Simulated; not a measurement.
# Is Zn-Au-Au-Zn stack of (111) layers a stable metal?

The plan: relax Zn-Au-Au-Zn stack of (111) layers, check its phonons, and, if the lattice is stable, compute its Eliashberg function and ρ(T).

Main program and level: unnamed code; DFT PBEsol, scalar-relativistic, plane waves, PAW; PAW set soft_1.

## (1) The structure

The cell holds 4 atoms: 2 Zn and 2 Au. Its edges and angles: a = 2.885 Å, b = 2.885 Å, c = 18.067 Å, α = 90.0°, β = 90.0°, γ = 120.0°. Vacuum lies along c.

## (2) Relaxation

The structure is brought to rest under this functional.

The input, input.yaml:

```yaml
crystal:
  lattice:
    - [2.885, 0.0, 0.0]
    - [-1.4425, 2.49848, 0.0]
    - [0.0, 0.0, 18.06677]
  atoms:
    - { symbol: Zn, position: [0.0, 0.0, 0.30442635] }
    - { symbol: Au, position: [0.33333333, 0.66666667, 0.43480878] }
    - { symbol: Au, position: [0.66666667, 0.33333333, 0.56519122] }
    - { symbol: Zn, position: [0.0, 0.0, 0.69557365] }
  periodic: [true, true, false]
kpoints:
  mp_grid: { grid: [12, 12, 1] }
hamiltonian:
  xc: pbesol
  pseudopotentials: { kind: paw, paw: { folder: soft_1 }, xc_functional: pbe }
scf:
  occupations: { method: gaussian, width: 0.1 }
output:
  forces: true
  stress: true
  eigenvalues: true
relax:
  adjacent_minimum: "off"
  f_tol: 0.005
  max_steps: 80
  cell: { stress_2d_tol: 0.02 }
```

Started as:

```sh
> dft run input.yaml --threads 4 --pin off --max-ram 12288MiB --backend cpu --events-out ev --progress --plain --runs-dir out
```

Numbers of over 12 decimals in the logs are rounded to 6 here.

The program printed:

```text
Warning: crystal.periodic: the lattice vector that does not repeat stood 0.000° off the slab's normal, 18.067 Å along it as the deck builds it. The run solves the slab on a vector along the normal, 37.934 Å long, with every atom where it was (on the deck's vector they left 11.00 Å outside them, and the widest stretch free of ions among them is 2.36 Å). A fractional position that the run reports is one of the run's ce [...]
crystal.periodic: the lattice vector that does not repeat stood 0.000° off the slab's normal, 18.067 Å along it as the deck builds it. The run solves the slab on a vector along the normal, 37.934 Å long, with every atom where it was (on the deck's vector they left 11.00 Å outside them, and the widest stretch free of ions among them is 2.36 Å). A fractional position that the run reports is one of the run's cell, which [...]
Engine: dft, aarch64-unknown-linux-gnu
Pseudopotentials: kind: paw
Pseudopotential: Zn, paw, valence charge 12, recommended cutoff 420 eV (normal), soft_1/Zn.paw
Pseudopotential: Au, paw, valence charge 19, recommended cutoff 420 eV (normal), soft_1/Au.paw
Functional definition: PBEsol
  exchange = pbesol_x
  correlation = pbesol_c
Crystal: 4 atoms, lattice volume = 273.429 Å³
Basis set: ecut = 420 eV, 5347 PW (Γ), exchange–correlation on 40×40×512 points (8 copies of the dense FFT grid, shifted against one another)
Bands: 38, of which v1, the nominal top of the filled ones, is band 31 counted from 1 (30 counted from 0)
Symmetry: 12 space group operations
Space group: P-3m1 (ITA 164), of the structure as read, at distance tolerance 6.5e-5 Å
k-points: 19 of 144
Non-local potential: Zn, projectors of the file, l = 0: 2, l = 1: 2, l = 2: 3, l = 3: 1
Non-local potential: Au, projectors of the file, l = 0: 3, l = 1: 2, l = 2: 2, l = 3: 1
PAW form: soft (Blöchl's): semilocal exchange-correlation on the pseudo side does not see the compensation charge
PAW frozen core: Zn, regenerated for the run's functional, and the local potential with it (the file was generated under x = pbe(κ = 0.804, μ = 0.219515), c = pbe(β = 0.066725))
PAW frozen core: Au, regenerated for the run's functional, and the local potential with it (the file was generated under x = pbe(κ = 0.804, μ = 0.219515), c = pbe(β = 0.066725))
PAW one-centre angular grid: Zn, 590 points (default); XC on 64 Gauss nodes
PAW one-centre angular grid: Au, 590 points (default); XC on 64 Gauss nodes
Initial density: superposition of atomic densities (neutral atoms: chi_scale 0, normalization atom)
Initial wavefunctions: pseudopotential atomic-orbital guess
Functional: x = pbesol(κ = 0.804, μ = 0.123457), c = pbesol(β = 0.046)
SCF iter   1: F=—  HF=-32579.562999 eV  |F-HF|=—  |Δ(HF+E_count)|=         —  Δρ=3.18e-2  dr2=3.25e0  ethr=3.10e-3  ⟨swp⟩=18.6  Hψ=6164  notcnv=0  defer=3
preconditioner: auto → LDOS  [metal: Δε(μ)=0.047 eV  Ē_g=9.136 eV  σ=0.100 eV  W_gap=0.26  n_scr=24 (ndim 8)  ℏωp=15.2 eV  f_vac=0.714  D(μ)=2.42/eV (n_scr^D=14)  β→1.0]
SCF iter   2: F=—  HF=-32579.659883 eV  |F-HF|=—  |Δ(HF+E_count)|=   9.69e-2  Δρ=3.52e-2  dr2=3.09e0  ethr=3.10e-3  ⟨swp⟩=3.7  Hψ=2000  notcnv=0  defer=35
SCF iter   3: F=—  HF=-32578.713295 eV  |F-HF|=—  |Δ(HF+E_count)|=   9.47e-1  Δρ=5.77e-3  dr2=6.94e-2  ethr=3.10e-3  ⟨swp⟩=3.0  Hψ=1789  notcnv=0  defer=37
SCF iter   4: F=—  HF=-32578.715138 eV  |F-HF|=—  |Δ(HF+E_count)|=   1.84e-3  Δρ=5.00e-3  dr2=6.57e-2  ethr=1.12e-4  ⟨swp⟩=3.6  Hψ=2101  notcnv=0  defer=36
SCF iter   5: F=—  HF=-32578.704306 eV  |F-HF|=—  |Δ(HF+E_count)|=   1.08e-2  Δρ=1.70e-3  dr2=1.34e-2  ethr=1.06e-4  ⟨swp⟩=2.3  Hψ=1239  notcnv=0  defer=36
SCF iter   6: F=—  HF=-32578.703187 eV  |F-HF|=—  |Δ(HF+E_count)|=   1.12e-3  Δρ=7.24e-4  dr2=1.78e-3  ethr=2.16e-5  ⟨swp⟩=2.4  Hψ=1246  notcnv=0  defer=36
SCF iter   7: F=—  HF=-32578.703029 eV  |F-HF|=—  |Δ(HF+E_count)|=   1.57e-4  Δρ=1.35e-4  dr2=6.27e-5  ethr=2.87e-6  ⟨swp⟩=3.4  Hψ=1547  notcnv=0  defer=36
SCF iter   8: F=—  HF=-32578.703189 eV  |F-HF|=—  |Δ(HF+E_count)|=   1.59e-4  Δρ=6.43e-5  dr2=2.64e-5  ethr=1.01e-7  ⟨swp⟩=3.5  Hψ=1958  notcnv=0  defer=36
SCF iter   9: F=—  HF=-32578.703188 eV  |F-HF|=—  |Δ(HF+E_count)|=   9.94e-7  Δρ=3.19e-5  dr2=2.72e-6  ethr=4.27e-8  ⟨swp⟩=2.6  Hψ=1299  notcnv=0  defer=36
SCF iter  10: F=—  HF=-32578.703187 eV  |F-HF|=—  |Δ(HF+E_count)|=   2.91e-7  Δρ=1.10e-5  dr2=2.21e-7  ethr=4.39e-9  ⟨swp⟩=3.9  Hψ=1733  notcnv=0  defer=36
iter 11 did not close the SCF: its close was put off until two iterations running show no level that it waits for move by more than its bar (scf_convergence_deferred on its scf_iter line)
SCF iter  11: F=-32578.703187 eV  HF=-32578.703187 eV  |F-HF|=1.39e-8  |Δ(HF+E_count)|=   4.59e-8  Δρ=2.53e-6  dr2=1.91e-8  ethr=1.61e-10  ⟨swp⟩=20.5  Hψ=5146  notcnv=0
iter 12 did not close the SCF: its close was put off until two iterations running show no level that it waits for move by more than its bar (scf_convergence_deferred on its scf_iter line)
SCF iter  12: F=-32578.703187 eV  HF=-32578.703187 eV  |F-HF|=2.62e-9  |Δ(HF+E_count)|=   2.27e-8  Δρ=2.54e-7  dr2=1.16e-10  ethr=3.09e-11  ⟨swp⟩=6.1  Hψ=3286  notcnv=0
SCF iter  13: F=-32578.703187 eV  HF=-32578.703187 eV  |F-HF|=6.40e-10  |Δ(HF+E_count)|=   2.12e-9  Δρ=7.62e-8  dr2=7.60e-12  ethr=1.00e-12  ⟨swp⟩=3.5  Hψ=2242  notcnv=0
SCF 1 converged in 13 iterations: F = -32578.703187 eV  dr2 = 7.60e-12
  greatest PAW one-centre occupation: 1.000 electrons in one spin orbital (limit 2), on the Au atom at site 2 (counted from 0), in its partial waves of l = 0
relax step   1: F+E_penalty+E_count = -32578.70318738 eV  Δ(F+E_penalty+E_count) = +0.000e0 eV  max|allowed force component| = 6.792e-1 eV/Å  Δτ_max = 0.0000 Å  P = -9.194 N/m  Ω = 273.429 Å³  fix = [c, alpha, beta]  reactions: c -0.000 N/m  (13 SCF iters, dr2 threshold 1.00e-7 eV, accepted)
Crystal: 4 atoms, lattice volume = 248.399 Å³
Basis set: ecut = 420 eV, 4861 PW (Γ), exchange–correlation on 40×40×512 points (8 copies of the dense FFT grid, shifted against one another)
Initial density: handed on by an earlier stage of this run
Initial wavefunctions: those handed on with the density
iter 1 solved again at ethr=4.56e-4 eV; its pass at ethr=3.10e-3 eV (dr2=2.83e-1 eV) is discarded
SCF iter   1: F=—  HF=-32578.954653 eV  |F-HF|=—  |Δ(HF+E_count)|=         —  Δρ=7.31e-3  dr2=2.81e-1  ethr=4.56e-4  ⟨swp⟩=2.3  Hψ=5949  notcnv=0
preconditioner: auto → LDOS  [metal: Δε(μ)=0.081 eV  Ē_g=10.181 eV  σ=0.100 eV  W_gap=0.38  n_scr=26 (ndim 8)  ℏωp=16.0 eV  f_vac=0.715  D(μ)=1.85/eV (n_scr^D=14)  β→1.0]
[...]
SCF iter  11: F=-32578.946448 eV  HF=-32578.946448 eV  |F-HF|=8.51e-10  |Δ(HF+E_count)|=   1.25e-8  Δρ=3.18e-7  dr2=4.02e-10  ethr=3.48e-12  ⟨swp⟩=5.0  Hψ=2711  notcnv=0
SCF 3 converged in 11 iterations: F = -32578.946448 eV  dr2 = 4.02e-10
relax step   3: F+E_penalty+E_count = -32578.94644759 eV  Δ(F+E_penalty+E_count) = -3.499e-2 eV  max|allowed force component| = 2.846e-1 eV/Å  Δτ_max = 0.1788 Å  P = -4.127 N/m  Ω = 254.189 Å³  energy of the carried Pulay correction = +2.477e-3 eV  fix = [c, alpha, beta]  reactions: c -0.000 N/m  (11 SCF iters, dr2 threshold 4.00e-7 eV, accepted)
[...]
relax step   4: F+E_penalty+E_count = -32578.98367895 eV  Δ(F+E_penalty+E_count) = -3.723e-2 eV  max|allowed force component| = 2.577e-2 eV/Å  Δτ_max = 0.0697 Å  P = -1.190 N/m  Ω = 250.304 Å³  energy of the carried Pulay correction = +3.016e-3 eV  fix = [c, alpha, beta]  reactions: c -0.000 N/m  (10 SCF iters, dr2 threshold 4.00e-7 eV, accepted)
[...]
relax step   5: F+E_penalty+E_count = -32578.98734292 eV  Δ(F+E_penalty+E_count) = -3.664e-3 eV  max|allowed force component| = 2.493e-2 eV/Å  Δτ_max = 0.0261 Å  P = -0.589 N/m  Ω = 248.690 Å³  energy of the carried Pulay correction = +3.244e-3 eV  fix = [c, alpha, beta]  reactions: c -0.000 N/m  (9 SCF iters, dr2 threshold 4.00e-7 eV, accepted)
[...]
relax step   6: F+E_penalty+E_count = -32578.98839964 eV  Δ(F+E_penalty+E_count) = -1.057e-3 eV  max|allowed force component| = 4.923e-3 eV/Å  Δτ_max = 0.0167 Å  P = +0.215 N/m  Ω = 247.161 Å³  energy of the carried Pulay correction = +3.462e-3 eV  fix = [c, alpha, beta]  reactions: c +0.000 N/m  (9 SCF iters, dr2 threshold 2.98e-7 eV, accepted)
[...]
relax step   7: F+E_penalty+E_count = -32578.98841337 eV  Δ(F+E_penalty+E_count) = -1.372e-5 eV  max|allowed force component| = 2.969e-4 eV/Å  Δτ_max = 0.0005 Å  P = +0.009 N/m  Ω = 247.422 Å³  energy of the carried Pulay correction = +3.424e-3 eV  fix = [c, alpha, beta]  reactions: c +0.000 N/m  (6 SCF iters, dr2 threshold 3.97e-8 eV, accepted)
Initial wavefunctions: pseudopotential atomic-orbital guess (no wavefunctions were taken with the density)
iter 1 solved again at ethr=1.20e-6 eV; its pass at ethr=3.10e-3 eV (dr2=7.43e-4 eV) is discarded
SCF iter   1: F=—  HF=-32578.985001 eV  |F-HF|=—  |Δ(HF+E_count)|=         —  Δρ=1.54e-4  dr2=1.65e-5  ethr=1.20e-6  ⟨swp⟩=5.9  Hψ=9638  notcnv=0
preconditioner: auto → LDOS  [metal: Δε(μ)=0.088 eV  Ē_g=10.138 eV  σ=0.100 eV  W_gap=0.46  n_scr=26 (ndim 8)  ℏωp=16.0 eV  f_vac=0.707  D(μ)=2.10/eV (n_scr^D=14)  β→1.0]
SCF iter   2: F=—  HF=-32578.985024 eV  |F-HF|=—  |Δ(HF+E_count)|=   2.38e-5  Δρ=2.17e-4  dr2=6.99e-5  ethr=2.67e-8  ⟨swp⟩=4.3  Hψ=2102  notcnv=0
SCF iter   3: F=—  HF=-32578.985030 eV  |F-HF|=—  |Δ(HF+E_count)|=   5.56e-6  Δρ=2.34e-4  dr2=6.64e-5  ethr=2.67e-8  ⟨swp⟩=4.0  Hψ=1598  notcnv=0
SCF iter   4: F=—  HF=-32578.985000 eV  |F-HF|=—  |Δ(HF+E_count)|=   3.01e-5  Δρ=5.82e-5  dr2=4.30e-6  ethr=2.67e-8  ⟨swp⟩=2.8  Hψ=1422  notcnv=0
SCF iter   5: F=—  HF=-32578.985149 eV  |F-HF|=—  |Δ(HF+E_count)|=   1.49e-4  Δρ=1.13e-5  dr2=2.96e-7  ethr=6.94e-9  ⟨swp⟩=2.9  Hψ=1271  notcnv=0
SCF iter   6: F=—  HF=-32578.985149 eV  |F-HF|=—  |Δ(HF+E_count)|=   1.34e-7  Δρ=2.29e-6  dr2=2.06e-8  ethr=4.77e-10  ⟨swp⟩=3.1  Hψ=1495  notcnv=0
SCF iter   7: F=—  HF=-32578.985149 eV  |F-HF|=—  |Δ(HF+E_count)|=   1.89e-8  Δρ=1.45e-6  dr2=5.00e-9  ethr=3.33e-11  ⟨swp⟩=3.2  Hψ=1635  notcnv=0
SCF iter   8: F=—  HF=-32578.985149 eV  |F-HF|=—  |Δ(HF+E_count)|=   2.95e-9  Δρ=3.98e-7  dr2=4.95e-10  ethr=8.07e-12  ⟨swp⟩=3.6  Hψ=1637  notcnv=0
SCF iter   9: F=—  HF=-32578.985149 eV  |F-HF|=—  |Δ(HF+E_count)|=   1.16e-9  Δρ=1.01e-7  dr2=4.30e-11  ethr=1.00e-12  ⟨swp⟩=3.5  Hψ=1643  notcnv=0
SCF iter  10: F=—  HF=-32578.985149 eV  |F-HF|=—  |Δ(HF+E_count)|=  3.64e-11  Δρ=5.68e-8  dr2=1.42e-11  ethr=1.00e-12  ⟨swp⟩=1.6  Hψ=921  notcnv=0
SCF iter  11: F=-32578.985149 eV  HF=-32578.985149 eV  |F-HF|=2.58e-10  |Δ(HF+E_count)|=  7.28e-11  Δρ=2.19e-8  dr2=2.11e-12  ethr=1.00e-12  ⟨swp⟩=14.2  Hψ=6136  notcnv=0
SCF 8 converged in 11 iterations: F = -32578.985149 eV  dr2 = 2.11e-12
relax step   8: F+E_penalty+E_count = -32578.98514871 eV  Δ(F+E_penalty+E_count) = +3.265e-3 eV  max|allowed force component| = 4.713e-4 eV/Å  Δτ_max = 0.0000 Å  P = -0.006 N/m  Ω = 247.422 Å³  fix = [c, alpha, beta]  reactions: c -0.000 N/m  stress off target by 6.12e-3 N/m on what of the cell is left free  SCF on the basis re-selected at this cell (its energy is not comparable with the rows above)  (11 SCF iters)
basis re-selected at this cell: Δ(F+E_penalty+E_count) = +3.265e-3 eV, ΔP = -0.016 N/m vs the last step (what re-selecting the basis moved, of the pressure what is left beyond the Pulay correction that the steps carried, after the strain that the cell walked since its last selection, with what the two solves' SCF thresholds leave and, on support functions, any second-order correction that the steps lacked; it is no m [...]
SCF converged after 11 iterations
Free energy (F): -32578.985149 eV
Harris-Foulkes:  -32578.985149 eV  (|F-HF|=2.58e-10)
Internal energy: -32578.974636 eV  (E = F + TS)
E sigma→0 (E₀):  -32578.979892 eV
Entropy (-TS):   -0.010513 eV (-2.628 meV/atom)
Fermi energy:    -4.425376 eV
--- Per-component energies (eV) ---
  E_band       = -1651.407736
  E_kinetic    = 1449.494634
  E_local      = -357303.172265  (includes V_loc(G=0)·N_el)
  E_nonlocal   = 1839.994486
  E_hartree    = 177308.154473
  E_xc         = -583.376506
  E_vxc        = -624.352170  (∫ρ·V_xc dr)
  E_paw        = -22897.141315  (= ΣΔE_a)
  E_vpaw       = -1629.683971  (= ΣTr[D̂ρ^β])
  E_aug_tail   = 0.002584  (compensation charges beyond the density's cutoff)
  E_ewald      = 167604.855508
  E_core_change = 2.213766  (= ΣΔE_core)
  E_smearing   = -0.010513  (= −TS)
  E_closure    = -0.000000  (closes the sum)
  Σ components = -32578.985149   (vs F -32578.985149, Δ=0.00e0)
--- Forces (eV/Å), atoms counted from 1 ---
  atom   1  Zn    -0.00000000    -0.00000000    -0.00047133
  atom   2  Au     0.00000000    -0.00000000     0.00018395
  atom   3  Au     0.00000000     0.00000000    -0.00018395
  atom   4  Zn     0.00000000     0.00000000     0.00047133
  max |Σ_I F_I| component: 0.00e0 eV/Å
--- 2D stress c σ (N/m, compression-positive) ---
       -0.006117      -0.000000      -0.000000
       -0.000000      -0.006117       0.000000
       -0.000000       0.000000      -0.000000
  P = ½ c Tr σ = -0.0061 N/m
--- Band table (eV; the first three rows and the last of 19) ---
  k-point 0: bands = [... 27 lower, -7.6186, -7.6186, -7.4190, -7.2234, -7.2234, -5.9991, -1.6772 (-1.6772°), -0.5351 (-0.5394°), ... 3 higher]
  k-point 1: bands = [... 27 lower, -7.9109, -7.6815, -7.5289, -7.2388, -7.1078, -5.3887, -1.5563 (-1.5563°), -0.3391 (-0.3437°), ... 3 higher]
  k-point 2: bands = [... 27 lower, -8.3009, -7.8339, -7.7041, -7.2906, -6.6058, -4.2547, -1.1811 (-1.1811°), 0.2424 (0.2373°), ... 3 higher]
  k-point 18: bands = [... 27 lower, -7.8277, -2.8715, -2.8715, -2.3541, -2.3478, -2.3478, -2.0117, -0.1500, ... 3 higher]
  ° read free of the cell's end (the report's vacuum.weakly_bound_levels)
  °? not known for the slab's own: over its row's bound_up_to_ev there, or no deeper under its free states than its continued_xc_part_ev in size
--- Relaxed structure (7 steps of the walk, 7 accepted, 1 SCFs on fresh bases) ---
  F+E_penalty+E_count = -32578.98514871 eV   max|allowed force component| = 4.713e-4 eV/Å   (the final SCF, on the basis selected at the relaxed cell)
  cell:  # Å, volume = 247.4215 Å³
    - [2.744364, 0.0, 0]
    - [-1.372182, 2.376689, 0]
    - [0, 0, 37.933537]
  atoms:
    - { symbol: Zn, position: [-5.7491359559824534e-18, 0, 0.141580] }
    - { symbol: Au, position: [0.333333, 0.666667, 0.203719] }
    - { symbol: Au, position: [0.666667, 0.333333, 0.272555] }
    - { symbol: Zn, position: [5.749135955982456e-18, 0, 0.334695] }
```

Wall time 40 s (4 threads of Arm Neoverse V2, shared host); peak memory 0.71 GiB.

Relaxation path:

```tsv
step	energy less that of the first step (eV)	largest force component (eV/Å)	volume (Å³)
1	0.0000	0.6792	273.43
2	-0.2083	0.5212	248.40
3	-0.2433	0.2846	254.19
4	-0.2805	0.0258	250.30
5	-0.2842	0.0249	248.69
6	-0.2852	0.0049	247.16
7	-0.2852	0.0003	247.42
8*	-0.2820	0.0005	247.42
```

Relaxation steps marked * repeat the geometry before them on a plane-wave basis chosen anew for their cell, so energy and pressure can jump there.

The run keeps the 12 symmetry operations that it works with, so distortions that break them were not tested.

```tsv
cell as run	before	after	change
a (Å)	2.885	2.744	-4.9 %
b (Å)	2.885	2.744	-4.9 %
```

The atoms that moved most (Å, along periodic axes as changes of fractional coordinates times the final cell, across vacuum about the mean position):

```tsv
atom	dx	dy	dz	length
Zn4	0.000	0.000	0.129	0.129
Zn1	0.000	0.000	-0.129	0.129
Au2	0.000	0.000	-0.128	0.128
Au3	0.000	0.000	0.128	0.128
```

Final coordinates:

```xyz
4
Lattice="2.7444 0.0000 0.0000 -1.3722 2.3767 0.0000 0.0000 0.0000 37.9335" Properties=species:S:1:pos:R:3
Zn    0.0000    0.0000    5.3706
Au    0.0000    1.5845    7.7278
Au    1.3722    0.7922   10.3390
Zn    0.0000    0.0000   12.6961
```

This step gave:

- metallic on mesh: yes
- gap on the k-mesh: 0 eV

The relaxation ends with a largest force component of 4.7e-4 eV/Å.

## (3) Relaxing tightly for phonons

Phonons are second derivatives about the minimum, so the remaining forces must be small: the thresholds are tightened.

input.yaml, the sections that differ from step 2:

```yaml
crystal:
  lattice:
    - [2.7443643083, 0.0, 0.0]
    - [-1.3721821541, 2.3766892082, 0.0]
    - [0.0, 0.0, 37.9335366104]
  atoms:
    - { symbol: Zn, position: [0.0, 0.0, 0.141579745] }
    - { symbol: Au, position: [0.3333333333, 0.6666666667, 0.2037194907] }
    - { symbol: Au, position: [0.6666666667, 0.3333333333, 0.2725548463] }
    - { symbol: Zn, position: [0.0, 0.0, 0.334694592] }
  periodic: [true, true, false]
scf:
  occupations: { method: methfessel_paxton, width: 0.2 }
relax:
  adjacent_minimum: "off"
  f_tol: 0.001
  max_steps: 60
  cell: { stress_2d_tol: 0.002 }
# kpoints, hamiltonian, output: as in step 2
```

The program printed:

```text
[the first part of the log is left out]
  E_core_change = 2.213766  (= ΣΔE_core)
  E_smearing   = -0.006847  (= −TS)
  E_closure    = 0.000000  (closes the sum)
  Σ components = -32578.981588   (vs F -32578.981588, Δ=0.00e0)
--- Forces (eV/Å), atoms counted from 1 ---
  atom   1  Zn    -0.00000000     0.00000000     0.00008961
  atom   2  Au    -0.00000000    -0.00000000    -0.00005225
  atom   3  Au     0.00000000     0.00000000     0.00005225
  atom   4  Zn     0.00000000     0.00000000    -0.00008961
[...]
° read free of the cell's end (the report's vacuum.weakly_bound_levels)
[...]
--- Relaxed structure (4 steps of the walk, 4 accepted, 1 SCFs on fresh bases) ---
[...]
cell:  # Å, volume = 247.4801 Å³
    - [2.744689, -2.8870933772132365e-11, 0]
    - [-1.372345, 2.376970, 0]
    - [0, 0, 37.9335366104]
  atoms:
    - { symbol: Zn, position: [0, 0, 0.141575] }
    - { symbol: Au, position: [0.333333, 0.666667, 0.203720] }
    - { symbol: Au, position: [0.666667, 0.333333, 0.272555] }
    - { symbol: Zn, position: [0, 0, 0.334699] }
[key lines of the parts left out:]
P = ½ c Tr σ = 0.0017 N/m
```

The job ended after 22 s (4 threads; peak memory 0.71 GiB).

Little changed from the start: no atom moved by 0.005 Å and no cell edge by 0.1 %.

(Part 1 of 3 ends here.)

[Logs are printed without paths, hosts, clocks, repeated set-up lines and the standing remarks that a program may print on its own settings, such as how far it seeks lower states.]

[Hosts, paths, dates, database ids (printed as entryN), source tags and the programs' standing remarks are cut or masked in the printed files.]
